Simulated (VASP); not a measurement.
# K2Se in VASP: a PBE single point

K2Se (antifluorite), under +1.5 % strain along [111] alone is computed at one geometry. Runs: PBE. The results are then set beside those of the unnamed code for the same cell.

Program: VASP 6.6.1. PAW datasets, plane waves. No spin polarisation and no zero-point or thermal motion.

## 1. The cell

The cell comes from an earlier relaxation with r2SCAN in another program, then strained, with the atoms relaxed again.

The symmetry is R-3m (No. 166, trigonal); a = 5.431 Å, c = 13.503 Å in the conventional setting, 38.33 Å³ an atom. Se has 8 K at 3.34–3.36 Å; K has 4 Se at 3.34–3.36 Å.

As a file:

Space group R-3m:H (No. 166). a = 5.431 Å, b = 5.431 Å, c = 13.503 Å, α = 90.00°, β = 90.00°, γ = 120.00°
| atom | site | symmetry | x | y | z |
| --- | --- | --- | --- | --- | --- |
| Se | 3a | -3m | 0.0000 | 0.0000 | 0.0000 |
| K | 6c | 3m | 0.3333 | 0.6667 | 0.9158 |

## 2. PBE at this geometry

The input, INCAR:

```
ENCUT = 520.000000
SIGMA = 0.020000
EDIFF = 1.00e-07
GGA = PE
PREC = Accurate
IBRION = -1
ISIF = 2
ISMEAR = -1
NBANDS = 19
NELM = 120
NSW = 0
LASPH = .TRUE.
LCHARG = .FALSE.
LWAVE = .FALSE.
LREAL = .FALSE.
```

The input, KPOINTS:

```
KPOINTS created by Atomic Simulation Environment
0
Gamma
6 6 6
0 0 0
```

The input, KPOINTS_OPT:

```
special points
7
Reciprocal
0.0000000000 0.0000000000 0.0000000000 1
0.5000000000 0.0000000000 0.5000000000 1
0.6250000000 0.2500000000 0.6250000000 1
0.3750000000 0.3750000000 0.7500000000 1
0.5000000000 0.5000000000 0.5000000000 1
0.5000000000 0.2500000000 0.7500000000 1
0.0000000000 0.5000000000 0.5000000000 1
```

The input, POSCAR:

```
Se K
 1.0000000000000000
     0.0384049854000000    3.8789035205000002    3.8789035205000002
     3.8789035205000002    0.0384049854000000    3.8789035205000002
     3.8789035205000002    3.8789035205000002    0.0384049854000000
 Se  K
   1   2
Cartesian
  0.0000000000000000  0.0000000000000000 -0.0000000000000000
  1.9425437919373709  1.9425437919373709  1.9425437919373705
  5.8536682344626279  5.8536682344626279  5.8536682344626270
```

The run uses the recommended PBE PAW datasets (24 valence electrons a neutral cell).

On the command line:

```
> mpirun -np 1 vasp_std
```

Standard output, without the iteration lines:

```text
POSCAR found type information on POSCAR SeK
 POSCAR found :  2 types and       3 ions
 LDA part: xc-table for (Slater+PW92), standard interpolation
 POSCAR, INCAR and KPOINTS ok, starting setup
 FFT: planning ... GRIDC
 FFT: planning ... GRID_SOFT
 FFT: planning ... GRID
 WAVECAR not read
 entering main loop
 Start KPOINTS_OPT (optional k-point list driver)
k-point batch [1-7\7]
```

OSZICAR:

```text
N       E                     dE             d eps       ncg     rms          rms(c)
DAV:   1     0.152161186756E+03    0.15216E+03   -0.10801E+04  1216   0.109E+03
DAV:   2     0.244121057057E+01   -0.14972E+03   -0.14533E+03  1344   0.296E+02
DAV:   3    -0.964568210591E+01   -0.12087E+02   -0.12045E+02  2123   0.648E+01
DAV:   4    -0.996233357713E+01   -0.31665E+00   -0.31645E+00  1741   0.985E+00
DAV:   5    -0.997552669765E+01   -0.13193E-01   -0.13192E-01  1892   0.128E+00    0.474E+00
DAV:   6    -0.898898197649E+01    0.98654E+00   -0.22732E+00  1576   0.547E+00    0.388E+00
DAV:   7    -0.889265706763E+01    0.96325E-01   -0.94045E-01  1602   0.288E+00    0.247E+00
DAV:   8    -0.892147945135E+01   -0.28822E-01   -0.20991E-01  1382   0.176E+00    0.704E-01
DAV:   9    -0.891079271575E+01    0.10687E-01   -0.58291E-02  1426   0.686E-01    0.299E-01
DAV:  10    -0.891519929522E+01   -0.44066E-02   -0.74861E-03  1360   0.315E-01    0.876E-02
DAV:  11    -0.891538392722E+01   -0.18463E-03   -0.29908E-03  1535   0.166E-01    0.569E-02
DAV:  12    -0.891562828667E+01   -0.24436E-03   -0.87182E-04  1356   0.882E-02    0.296E-02
DAV:  13    -0.891559437866E+01    0.33908E-04   -0.40735E-04  1600   0.557E-02    0.993E-03
DAV:  14    -0.891559524491E+01   -0.86624E-06   -0.10688E-05  1592   0.151E-02    0.355E-03
DAV:  15    -0.891559576694E+01   -0.52203E-06   -0.27818E-06  1232   0.556E-03    0.304E-03
DAV:  16    -0.891559573565E+01    0.31287E-07   -0.26791E-07  1260   0.179E-03
   1 F= -.89155957E+01 E0= -.89155957E+01  d E =-.204656E-10
       N       E                     dE             ncg
DAV:   1     0.652387343262E+03   -0.46986E+04      266
DAV:   2    -0.347957228880E+03   -0.10003E+04      284
DAV:   3    -0.432580325095E+03   -0.84623E+02      492
DAV:   4    -0.435099889477E+03   -0.25196E+01      388
DAV:   5    -0.435213496805E+03   -0.11361E+00      441
DAV:   6    -0.435214533188E+03   -0.10364E-02      390
DAV:   7    -0.435214560863E+03   -0.27675E-04      452
DAV:   8    -0.435214561780E+03   -0.91737E-06      390
DAV:   9    -0.435214561816E+03   -0.36190E-07      324
```

The lines after F= are the extra pass for the points of KPOINTS_OPT, at fixed density; their E is not a total energy.

From OUTCAR:

```text
k-points           NKPTS =     32   k-points in BZ     NKDIM =     32   number of bands    NBANDS=     19

   NELECT =      24.0000    total number of electrons

   dimension x,y,z NGX =    42 NGY =   42 NGZ =   42
   dimension x,y,z NGXF=    84 NGYF=   84 NGZF=   84

  energy-cutoff  :      520.00
  volume of cell :      114.99
      direct lattice vectors                 reciprocal lattice vectors
     0.038404985  3.878903521  3.878903521    -0.130832768  0.129550094  0.129550094
     3.878903521  0.038404985  3.878903521     0.129550094 -0.130832768  0.129550094
     3.878903521  3.878903521  0.038404985     0.129550094  0.129550094 -0.130832768

 k-points in reciprocal lattice and weights: KPOINTS created by Atomic Simulation Env
   0.00000000  0.00000000  0.00000000       0.005
   0.16666667 -0.00000000 -0.00000000       0.028
   0.33333333 -0.00000000 -0.00000000       0.028
   0.50000000 -0.00000000 -0.00000000       0.014
   0.16666667  0.16666667 -0.00000000       0.028
   0.33333333  0.16666667 -0.00000000       0.056
   0.50000000  0.16666667 -0.00000000       0.056
  -0.33333333  0.16666667 -0.00000000       0.056
[... 24 more k-points ...]

 E-fermi :  -0.2126

 k-point     1 :       0.0000    0.0000    0.0000
  band No.  band energies     occupation
      1     -30.0615      2.00000
      2     -30.0107      2.00000
      3     -13.6357      2.00000
      4     -13.6307      2.00000
      5     -13.6307      2.00000
      6     -13.4638      2.00000
      7     -13.4638      2.00000
      8     -13.4611      2.00000
      9     -10.6929      2.00000
     10      -0.8232      2.00000
     11      -0.7979      2.00000
     12      -0.7979      2.00000
     13       1.4274      0.00000
     14       4.6298      0.00000
     15       4.6298      0.00000
     16       6.5605      0.00000
     17       6.6097      0.00000
     18       6.6097      0.00000
     19       6.9059      0.00000

 k-point     2 :       0.1667   -0.0000   -0.0000
  band No.  band energies     occupation
      1     -30.0580      2.00000
      2     -30.0140      2.00000
      3     -13.6272      2.00000
      4     -13.6244      2.00000
      5     -13.6209      2.00000
      6     -13.4939      2.00000
      7     -13.4763      2.00000
      8     -13.4742      2.00000
      9     -10.6532      2.00000
     10      -1.0113      2.00000
     11      -0.7957      2.00000
     12      -0.7757      2.00000
     13       1.9811      0.00000
     14       4.6260      0.00000
     15       4.6508      0.00000
     16       5.9935      0.00000
     17       6.5451      0.00000
     18       6.6886      0.00000
     19       6.7929      0.00000

 k-point     3 :       0.3333   -0.0000   -0.0000
  band No.  band energies     occupation
      1     -30.0484      2.00000
      2     -30.0230      2.00000
      3     -13.6229      2.00000
      4     -13.5958      2.00000
      5     -13.5929      2.00000
      6     -13.5465      2.00000
      7     -13.5094      2.00000
      8     -13.5082      2.00000
      9     -10.5775      2.00000
     10      -1.2550      2.00000
     11      -0.7467      2.00000
     12      -0.7314      2.00000
     13       2.9876      0.00000
     14       4.6928      0.00000
     15       4.7651      0.00000
     16       4.8905      0.00000
     17       6.3592      0.00000
     18       6.5508      0.00000
     19       6.6140      0.00000

 k-point     4 :       0.5000   -0.0000   -0.0000
  band No.  band energies     occupation
      1     -30.0359      2.00000
      2     -30.0352      2.00000
      3     -13.6280      2.00000
      4     -13.5660      2.00000
      5     -13.5574      2.00000
      6     -13.5529      2.00000
      7     -13.5522      2.00000
      8     -13.5476      2.00000
      9     -10.5414      2.00000
     10      -1.3295      2.00000
     11      -0.7222      2.00000
     12      -0.7095      2.00000
     13       3.7617      0.00000
     14       3.9745      0.00000
     15       4.7678      0.00000
     16       4.8672      0.00000
     17       6.5925      0.00000
     18       6.6218      0.00000
     19       6.6495      0.00000

 k-point     5 :       0.1667    0.1667   -0.0000
  band No.  band energies     occupation
      1     -30.0571      2.00000
      2     -30.0148      2.00000
      3     -13.6448      2.00000
      4     -13.6414      2.00000
      5     -13.5793      2.00000
      6     -13.5468      2.00000
      7     -13.4573      2.00000
      8     -13.4555      2.00000
      9     -10.6411      2.00000
     10      -1.0728      2.00000
     11      -0.7831      2.00000
     12      -0.7658      2.00000
     13       2.1505      0.00000
     14       4.3477      0.00000
     15       4.8275      0.00000
     16       6.0005      0.00000
     17       6.4881      0.00000
     18       6.5246      0.00000
     19       6.5258      0.00000

 k-point     6 :       0.3333    0.1667   -0.0000
  band No.  band energies     occupation
      1     -30.0503      2.00000
      2     -30.0210      2.00000
      3     -13.6528      2.00000
      4     -13.6418      2.00000
      5     -13.6137      2.00000
      6     -13.5294      2.00000
      7     -13.4705      2.00000
      8     -13.4630      2.00000
      9     -10.5797      2.00000
     10      -1.2362      2.00000
     11      -0.7682      2.00000
     12      -0.7437      2.00000
     13       2.9225      0.00000
     14       4.1790      0.00000
     15       4.9849      0.00000
     16       5.3258      0.00000
     17       6.0289      0.00000
     18       6.5184      0.00000
     19       6.9242      0.00000

 k-point     7 :       0.5000    0.1667   -0.0000
  band No.  band energies     occupation
      1     -30.0397      2.00000
      2     -30.0313      2.00000
      3     -13.6854      2.00000
      4     -13.6226      2.00000
      5     -13.6141      2.00000
      6     -13.5077      2.00000
      7     -13.4937      2.00000
      8     -13.4841      2.00000
      9     -10.5324      2.00000
     10      -1.2642      2.00000
     11      -0.8243      2.00000
     12      -0.7133      2.00000
     13       3.4254      0.00000
     14       4.1516      0.00000
     15       4.9840      0.00000
     16       5.0579      0.00000
     17       6.1982      0.00000
     18       6.2480      0.00000
     19       7.0262      0.00000

 k-point     8 :      -0.3333    0.1667   -0.0000
  band No.  band energies     occupation
      1     -30.0429      2.00000
      2     -30.0282      2.00000
      3     -13.6854      2.00000
      4     -13.6033      2.00000
      5     -13.5687      2.00000
      6     -13.5498      2.00000
      7     -13.5381      2.00000
      8     -13.4547      2.00000
      9     -10.5434      2.00000
     10      -1.2345      2.00000
     11      -0.8414      2.00000
     12      -0.7205      2.00000
     13       3.3839      0.00000
     14       4.2040      0.00000
     15       4.7999      0.00000
     16       5.2372      0.00000
     17       6.1431      0.00000
     18       6.1734      0.00000
     19       6.8269      0.00000

 k-point     9 :      -0.1667    0.1667    0.0000
  band No.  band energies     occupation
      1     -30.0527      2.00000
      2     -30.0189      2.00000
      3     -13.6592      2.00000
      4     -13.5926      2.00000
      5     -13.5853      2.00000
      6     -13.5520      2.00000
      7     -13.5161      2.00000
      8     -13.4501      2.00000
      9     -10.6027      2.00000
     10      -1.1582      2.00000
     11      -0.7957      2.00000
     12      -0.7580      2.00000
     13       2.6551      0.00000
     14       4.5451      0.00000
     15       4.5842      0.00000
     16       5.8455      0.00000
     17       5.9162      0.00000
     18       6.4276      0.00000
     19       6.6430      0.00000

 k-point    10 :       0.3333    0.3333   -0.0000
  band No.  band energies     occupation
      1     -30.0482      2.00000
      2     -30.0229      2.00000
      3     -13.7052      2.00000
      4     -13.6659      2.00000
      5     -13.6625      2.00000
      6     -13.4707      2.00000
      7     -13.4442      2.00000
      8     -13.4426      2.00000
      9     -10.5470      2.00000
     10      -1.3528      2.00000
     11      -0.7238      2.00000
     12      -0.7054      2.00000
     13       2.9398      0.00000
     14       4.3474      0.00000
     15       4.7269      0.00000
     16       5.3337      0.00000
     17       6.4929      0.00000
     18       6.5011      0.00000
     19       6.9580      0.00000

[... the tables of k-points 11 to 32 left out ...]

  Total        0.1492328      0.1492328      0.1492328     -0.0545123     -0.0545123     -0.0545123
  in kB        2.0792940      2.0792940      2.0792940     -0.7595324     -0.7595324     -0.7595324
  external PRESSURE =       2.0792940 kB  Pullay stress =       0.0000000 kB

 POSITION                                       TOTAL-FORCE (eV/Angst)
 -----------------------------------------------------------------------------------
      0.00000      0.00000      0.00000        -0.000000     -0.000000     -0.000000
      1.94254      1.94254      1.94254         0.000770      0.000770      0.000770
      5.85367      5.85367      5.85367        -0.000770     -0.000770     -0.000770
 -----------------------------------------------------------------------------------
    total drift:                                0.000000      0.000000     -0.000000

  FREE ENERGIE OF THE ION-ELECTRON SYSTEM (eV)
  ---------------------------------------------------
  free  energy   TOTEN  =        -8.9155957356 eV

  energy  without entropy=       -8.9155957356  energy(sigma->0) =       -8.91559574
```

Hardware: 1 MPI rank of Intel Xeon Platinum 8488C, shared host.

The levels at the points of KPOINTS_OPT are read from vasprun.xml.

Levels at the named points, in eV from the top of band v (v: the last filled band by count, c: the next):

| point | v−1 | v | c | c+1 |
| --- | --- | --- | --- | --- |
| Γ | -0.12 | -0.12 | 2.10 | 5.31 |
| X | -0.02 | 0.00 | 3.36 | 4.91 |
| U | -0.24 | 0.00 | 3.61 | 5.10 |
| K | -0.24 | 0.00 | 3.61 | 5.10 |
| L | -0.03 | -0.03 | 4.43 | 4.67 |
| W | -0.40 | -0.03 | 3.60 | 5.46 |

The PBE gap is 2.10 eV and indirect (X to Γ), with 2.23 eV as the least direct one. Pressure: 0.21 GPa; the forces vanish within 0.01 eV/Å.

## 3. What came out

```
level  gap (eV)  pressure (GPa)  unnamed: gap (eV)  unnamed: pressure (GPa)
  PBE      2.10            0.21              2.11                    0.17
```

The two programs agree on the gap within 0.01 eV. Each program uses its own PAW datasets and cutoff. VASP's cell holds 24 valence electrons and the unnamed code's 34.

Timing: the PBE single point behind this (3 atoms in its input) needed 1.7 min (wall time) on one MPI rank of Intel Xeon Platinum 8488C. The machine was shared with other jobs.
